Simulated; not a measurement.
A run of the program is set up as follows.

File input.yaml:

```yaml
crystal:
  lattice:
    - [3.51405151, 0.0, 0.0]
    - [-1.75702575, 3.04325788, 0.0]
    - [0.0, 0.0, 5.66889441]
  atoms:
    - { symbol: Pd, position: [0.0, 0.0, 0.0], spin: 1.0 }
    - { symbol: S, position: [0.3333333333, 0.6666666667, 0.252] }
    - { symbol: S, position: [0.6666666667, 0.3333333333, 0.748] }
hamiltonian:
  xc: r2scan
  pseudopotentials: { kind: paw }
magnetization:
  spin_polarized: true
  initial_magnetization: 1.0
  spin_locking: { lock_magnetization: hard }
kpoints:
  mp_grid: { grid: [6, 6, 4] }
scf:
  occupations: { method: gaussian, width: 0.05 }
output:
  forces: true
  stress: true
  eigenvalues: true
```

Potentials or basis: built-in PAW.

Launch:

```bash
$ dft run input.yaml --threads 2 --pin off --max-ram 5632MiB --backend cpu --events-out ev --progress --plain --runs-dir out
```

What does it give for the largest force?

0.987 eV/Å.

Estimate the pressure.

-7.2 GPa.

Stress tensor (GPa, compression positive):
```
-5.96  0.00  0.00
 0.00 -5.96  0.00
 0.00  0.00 -9.55
```

Caveat: the magnetic or orbital state may not be the lowest; the total moment is fixed, so each spin has its own Fermi level; the PAW data sets come from PBE, with cores solved anew for the run's functional, which leaves a small shift of forces and pressure; the thresholds are loose for stress.

The r2SCAN single point behind this (3 atoms in its input) took 3.8 s on 2 threads of Intel Xeon 6975P-C (Granite Rapids), with a peak memory of 0.54 GiB. The host was shared, and the program was a development build.
